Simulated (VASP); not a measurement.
Runs of VASP 6.6.1 on TlS. Symmetry: Fm-3m, No. 225, cubic system. Conventional cell: a = 5.857 Å, b = 5.857 Å, c = 5.857 Å, α = 90.00°, β = 90.00°, γ = 90.00°. Around Tl (site symmetry m-3m) lie 6 S at 2.93 Å. S (site symmetry m-3m) is surrounded by 6 Tl at 2.93 Å. The cell was built by a generator and needn't be a form met in nature.

```csv
task,level,potentials or basis,spin,cell,k mesh,cutoff (eV),smearing,gap on the mesh (eV),pressure (GPa),relaxed volume (Å³/atom)
relaxation of cell and atoms,PBE,"VASP PAW PBE potentials, release 64 (Tl_d, S)",off,relaxed,8 × 8 × 8,600,gaussian 0.05 eV,none,0.0,25.12
relaxation of cell and atoms,PBEsol+rVV10,"VASP PAW PBE potentials, release 64 (Tl_d, S)",off,relaxed,8 × 8 × 8,600,fermi-dirac 0.05 eV,none,0.0,(a)
single point,PBE,"VASP PAW PBE potentials, release 64 (Tl_d, S)",off,as given,8 × 8 × 8,520,fermi-dirac 0.05 eV,none,0.0,-
relaxation of cell and atoms,PBEsol+D4,"VASP PAW PBE potentials, release 64 (Tl_d, S)",off,relaxed,8 × 8 × 8,600,fermi-dirac 0.05 eV,none,0.0,22.93
relaxation of cell and atoms,PBEsol+D3(BJ),"VASP PAW PBE potentials, release 64 (Tl_d, S)",off,relaxed,8 × 8 × 8,600,fermi-dirac 0.05 eV,none,0.0,22.59
relaxation of cell and atoms,LDA,"VASP PAW LDA potentials, release 64 (Tl_d, S)",off,relaxed,6 × 6 × 6,600,fermi-dirac 0.05 eV,none,0.0,(b)
```

Problem. Fill in the values left out.

Solution. (a) 23.30; (b) 22.87.

Caveats: the PAW data sets were made with another functional, which shifts forces and pressure a little (some runs); pairwise dispersion overbinds metals, which lowers pressure and volume (some runs).

A k mesh can miss the band edges, and the runs leave out spin-orbit coupling on Tl.

A gap of «none» marks a metal or a gap under the smearing width.

Not every run made on this cell is shown here.

Time and hardware: 6 timed runs behind this (inputs of 2 atoms) took 17 s to 3.3 min of wall time each (median 38 s), on one MPI rank of Intel Xeon Platinum 8488C (Sapphire Rapids). Of these: PBE single point, 17 s; PBE cell relaxation, 20 s; LDA cell relaxation, 21 s; PBEsol+D3(BJ) cell relaxation, 55 s; PBEsol+D4 cell relaxation, 56 s. Launch command: `mpirun -np 1 vasp_std > vasp.out`. This isn't a like-for-like benchmark. The hosts were shared with other jobs.
